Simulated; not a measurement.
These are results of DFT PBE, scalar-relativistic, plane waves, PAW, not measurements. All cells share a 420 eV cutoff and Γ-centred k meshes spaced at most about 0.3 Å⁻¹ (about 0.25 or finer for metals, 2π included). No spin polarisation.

Temperature and zero-point effects are left out.

Question: Order these relaxed structures of LiSc2 by energy, lowest first, with the energy over the lowest of them.
A.

Space group R-3m:H (No. 166). a = 3.249 Å, b = 3.249 Å, c = 23.306 Å, α = 90.00°, β = 90.00°, γ = 120.00°
```
atom  site  symmetry       x       y       z
  Li    3a       -3m  0.0000  0.0000  0.0000
  Sc    6c        3m  0.0000  0.0000  0.7792
```

B.

Space group P-3m1 (No. 164). a = 3.212 Å, b = 3.212 Å, c = 7.956 Å, α = 90.00°, β = 90.00°, γ = 120.00°
```
atom  site  symmetry       x       y       z
  Li    1a      -3m. 0.0000  0.0000  0.0000
  Sc    2d       3m. 0.3333  0.6667  0.6618
```

Answer: A (0 meV/atom), B (10 meV/atom). Counting all near atoms (those within 1.25 times the shortest distance at each site): A has Li 12, Sc 12; B has Li 12, Sc 12. Both come from invented guesses. The lowest form computed isn't among them: it has Li and Sc ordered on hcp sites, space group P6_3/mmc (No. 194), 23.7 Å³/atom and lies 5 meV/atom below the best shown. Even the lowest of the cells shown lies +0.13 eV/atom against the elements.

For metals, differences of a few meV/atom aren't resolved. Cells relaxed within their symmetry can be saddle points. Some candidate types were left out of the draw beforehand, so a known form may be missing.
